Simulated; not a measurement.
An ordered 4-atom cell of ZnSnP2 on the zincblende lattice (R3m), relaxed with r2SCAN. Space group R3m (No. 160), trigonal; conventional cell a = 4.002 Å, c = 19.589 Å, 22.64 Å³ an atom. Around Zn lie 4 P at 2.36–2.48 Å; around Sn lie 4 P at 2.46–2.57 Å; around P lie 3 Zn at 2.36 Å and 1 Sn at 2.46 Å; around P lie 1 Zn at 2.48 Å and 3 Sn at 2.57 Å.

The axes x, y and z are those of this cell:
```xyz
4
Lattice="2.0009 1.1552 6.5296 -2.0009 1.1552 6.5296 0.0000 -2.3105 6.5296" Properties=species:S:1:pos:R:3 pbc="T T T"
Zn    2.0009    1.1552    6.7029
Sn    0.0000    0.0000    9.6406
P     0.0000    0.0000    7.1824
P     0.0000    0.0000   17.2842
```

Unstrained: With HSE06 the gap is 0.515 eV and direct, at Γ. Meshes: HSE06 6×6×6. Strains are changes of length per length. After each strain the atoms were relaxed again with r2SCAN within the symmetry that the strain leaves, so tilts or polar shifts that break it weren't tested; points keep the names that they have in the unstrained zone. No spin polarisation and no zero-point or thermal motion; the cell was built from a prototype and may be hypothetical.

**Question.** For epitaxial -4.0 % in the xy plane, how far does the free direction move, and what happens to the gap?

**Answer.** The normal strain at zero normal stress is +1.97 %, 0.49 of the in-plane strain with the sign turned. HSE06: the gap goes from 0.515 to 0.645 eV (+0.130 eV); it turns from direct (Γ) to indirect (Γ → F); with HSE06 the top three valence levels at Γ, grouped 2+1 from the top over 554 meV, become 2+1 over 1085 meV.

**Question.** Estimate what isotropic -2.0 % on every length does to the gap.

**Answer.** HSE06: the gap goes from 0.515 to 0.771 eV (+0.256 eV); it turns from direct (Γ) to indirect (Γ → F); least and direct gap lie within 0.04 eV, so its kind isn't settled; with HSE06 the top three valence levels at Γ, grouped 2+1 from the top over 554 meV, become 2+1 over 533 meV.

**Question.** Estimate what isotropic +1.0 % on every length does to the gap.

**Answer.** HSE06: the gap goes from 0.515 to 0.380 eV (-0.135 eV); with HSE06 the top three valence levels at Γ, grouped 2+1 from the top over 554 meV, become 2+1 over 562 meV.

**Question.** Apply epitaxial -0.5 % in the xy plane, free normal strain +0.25 %. How far does the gap move, against the unstrained cell?

**Answer.** HSE06: the gap goes from 0.515 to 0.562 eV (+0.047 eV); with HSE06 the top three valence levels at Γ, grouped 2+1 from the top over 554 meV, become 2+1 over 608 meV.

Spin-orbit coupling is left out, which matters wherever the heavy atoms make up the band edges.

The splittings at Γ are without spin-orbit coupling, which regroups them where it is of like size or larger.

Time and hardware: 5 timed runs behind this (HSE06 single point; inputs of 4 atoms) needed 2.8 to 4 min of wall time each (median 3.5 min), on 4 threads of Arm Neoverse V1. Launch command: `dft run input.yaml --threads 4 --pin off --max-ram 4608MiB --backend cpu --events-out ev --progress --plain --runs-dir out`. The hosts were shared with other jobs. The program was a development build.
